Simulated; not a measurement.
## Settings compared: PaBr$_{4}$

The input file (plane waves):

```yaml
crystal:
  lattice:
    - [-4.339103, 4.339103, 3.874995]
    - [4.339103, -4.339103, 3.874995]
    - [4.339103, 4.339103, -3.874995]
  atoms:
    - { symbol: Br, position: [0.352, 0.795, 0.557] }
    - { symbol: Br, position: [0.795, 0.738, 0.443] }
    - { symbol: Br, position: [0.738, 0.795, 0.943] }
    - { symbol: Br, position: [0.795, 0.352, 0.057] }
    - { symbol: Br, position: [0.648, 0.205, 0.443] }
    - { symbol: Br, position: [0.205, 0.648, 0.943] }
    - { symbol: Br, position: [0.262, 0.205, 0.057] }
    - { symbol: Br, position: [0.205, 0.262, 0.557] }
    - { symbol: Pa, position: [0.125, 0.875, 0.25] }
    - { symbol: Pa, position: [0.875, 0.125, 0.75] }
  symmetry: { tolerance: 0.0003 }
kpoints:
  mp_grid: { grid: [3, 3, 3], shift: [0, 0, 0] }
magnetization:
  spin_polarized: false
scf:
  occupations: { method: cold, width: 0.0151 }
hamiltonian:
  pseudopotentials: { kind: paw }
  xc: pbe
basis:
  ecutwfc: 420
output:
  forces: true
  stress: true
  eigenvalues: true
```

The command:

```bash
dft run input.yaml --threads 1 --pin off --max-ram 2560MiB --backend cpu --events-out ev --progress --plain --runs-dir out
```

Origin of the cell: a known structure type with other elements, at an estimated volume, so it need not be a known compound.

Output of this run (shortened):

```
SCF iter   1: F=—  HF=-49574.487205 eV  Δρ=6.01e-3  dr2=3.50e-2
SCF iter   2: F=—  HF=-49574.559295 eV  S|Δr|=    0.00e0  Δρ=1.03e-2  dr2=2.04e-1  defer=30
SCF iter   3: F=—  HF=-49574.529978 eV  S|Δr|=    0.00e0  Δρ=4.92e-3  dr2=3.86e-2  defer=30
SCF iter   4: F=—  HF=-49574.523758 eV  S|Δr|=    0.00e0  Δρ=2.79e-3  dr2=1.32e-2  defer=30
SCF iter   5: F=—  HF=-49574.520433 eV  S|Δr|=    0.00e0  Δρ=1.09e-3  dr2=3.31e-3  defer=30
[… 2 lines left out …]
SCF iter   8: F=—  HF=-49574.519717 eV  S|Δr|=    0.00e0  Δρ=4.21e-4  dr2=2.83e-4  defer=30
SCF iter   9: F=—  HF=-49574.519673 eV  S|Δr|=    0.00e0  Δρ=2.80e-4  dr2=9.74e-5  defer=30
SCF iter  10: F=—  HF=-49574.519545 eV  S|Δr|=    0.00e0  Δρ=3.46e-5  dr2=1.29e-6  defer=30
SCF iter  11: F=—  HF=-49574.519546 eV  S|Δr|=    0.00e0  Δρ=8.67e-6  dr2=1.01e-7  defer=30
SCF iter  12: F=-49574.519546 eV  HF=-49574.519546 eV  S|Δr|=    0.00e0  Δρ=2.17e-6  dr2=5.46e-9
SCF 1 converged in 12 iterations: F = -49574.519546 eV  dr2 = 5.46e-9
SCF converged after 12 iterations
Stability not checked: this state was not tested for a lower state beside it, because cold or Methfessel-Paxton smearing, or corrected tetrahedra, fill the levels in a way that the test cannot read (fill_not_monotonic; […]
Free energy (F): -49574.519546 eV
Harris-Foulkes:  -49574.519546 eV  (|F-HF|=1.24e-9)
Internal energy: -49574.520739 eV  (E = F + TS)
E sigma→0 (E₀):  -49574.519943 eV
Entropy (-TS):   0.001194 eV (0.119 meV/atom)
Fermi energy:    7.942656 eV
--- Per-component energies (eV) ---
  E_band       = -232.899956
  E_kinetic    = 1569.004482
  E_local      = -3223.220759  (includes V_loc(G=0)·N_el)
  E_nonlocal   = 963.114469
  E_hartree    = 974.704455
  E_xc         = -2583.439393
  E_vxc        = -1181.495626  (∫ρ·V_xc dr)
  E_paw        = -42905.520789  (= ΣΔE_a)
  E_vpaw       = -309.710417  (= ΣTr[D̂ρ^β])
  E_aug_tail   = 0.000005  (compensation charges beyond the density's cutoff)
  E_ewald      = -4369.163209
  E_smearing   = 0.001194  (= −TS)
  Σ components = -49574.519546   (vs F -49574.519546, Δ=0.00e0)
--- Forces (eV/Å), atoms counted from 1 ---
  atom   1  Br     0.000000     0.588691    -0.307286
  atom   2  Br    -0.588691     0.000000    -0.307286
[… 3 lines left out …]
  atom   6  Br    -0.588691     0.000000     0.307286
  atom   7  Br     0.000000     0.588691     0.307286
  atom   8  Br     0.588691     0.000000     0.307286
  atom   9  Pa     0.000000     0.000000     0.000000
  atom  10  Pa     0.000000    -0.000000     0.000000
  max |Σ_I F_I| component: 2.22e-16 eV/Å
--- Stress (GPa, compression-positive) ---
        5.563732      -0.000000       0.000000
       -0.000000       5.563732       0.000000
        0.000000      -0.000000       4.440292
  P = ⅓ Tr σ = 5.1893 GPa (51.893 kbar)
```

The same input was run again with these changes:

1. `basis.ecutrho_ratio` default → 6
2. `total_charge` default → 1
3. `scf.convergence.dr2_threshold` default → 1.0e-09
4. `crystal.atoms[0].symbol` Br → BRx; `scf.max_iter` default → 100

```tsv
run	end	SCF iterations	P (GPa)	max force component (eV/Å)	moment (μB)	ΔE(σ→0) (meV/atom)
base	converged	12	5.19	0.589	–	0
1	converged	12	5.19	0.589	–	0.00
2	converged	10	–	0.384	–	–
3	converged	13	5.19	0.589	–	0.00
4	input refused	0	–	–	–	–
```

Energies are compared only where functional, datasets, charge and starting cell are the same.

Caveats of the base run: no spin-orbit coupling, though heavy elements are present; the k mesh is coarse if the cell is a metal.

Run 2: charged cell with a uniform background, whose pressure depends on convention; no moments, though an odd count or open d shells may carry them.

The base run took 7.3 s of wall time on 1 CPU thread(s) of a shared host, from the program's own first density.
